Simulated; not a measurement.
## LaH2: reading a single point

```yaml
crystal:
  lattice:
    - [5.32356, 0.00000, 0.00000]
    - [0.00000, 5.32356, 0.00000]
    - [0.00000, 0.00000, 3.56000]
  atoms:
    - { symbol: H, position: [0.30600, 0.30600, 0.00000] }
    - { symbol: H, position: [0.19400, 0.80600, 0.50000] }
    - { symbol: H, position: [0.69400, 0.69400, 0.00000] }
    - { symbol: H, position: [0.80600, 0.19400, 0.50000] }
    - { symbol: La, position: [0.00000, 0.00000, 0.00000] }
    - { symbol: La, position: [0.50000, 0.50000, 0.50000] }
```

Level: PBE, with U_eff = 5.41 eV on La f (all-electron-ortho-atomic projectors), spin-orbit coupling; 420 eV; 4×4×5 Γ-centred mesh; fermi-dirac occupations (width 0.1 eV); the program, fixed geometry.

The state carries no moments; the state need not be the lowest.

Question: Is the cell too large or too small?

Answer: The pressure is 5.6 GPa (compression positive), so with the atoms held at these fractions the cell would first expand. The principal stresses 2.6, 2.6, 11.5 GPa differ, so its shape would change too.

Question: Is there a gap?

Answer: It is a metal, with about 2.6 states/eV a cell as the mean within 0.25 eV of the Fermi level, mostly La d (92 %).

Question: Which element gives electrons and which takes them?

Answer: Bader charges in e: La +1.52, H -0.76. In the mean La gives up most and H takes most.

Question: Which atom feels the largest force, and which way?

Answer: The largest is on H1 (and as large on other atoms): 0.10 eV/Å, components (-0.07, -0.07, 0.00). It makes 129° with the line to a nearest neighbour, La6 at 2.30 Å.

Origin: a known structure type with other elements, at an estimated volume, so it need not be a known compound. Caveats: started without moments under time reversal, so no moment could form; the k mesh is coarse if the cell is a metal.

Cost: the run behind this (6 atoms in its input) needed 70 s (wall time) on 2 threads of Arm Neoverse V1, with a peak memory of 1.1 GiB. Command: `dft run input.yaml --threads 2 --pin off --max-ram 5120MiB --backend cpu --events-out ev --progress --plain --runs-dir out`. The host was shared with other jobs. The program was a development build.
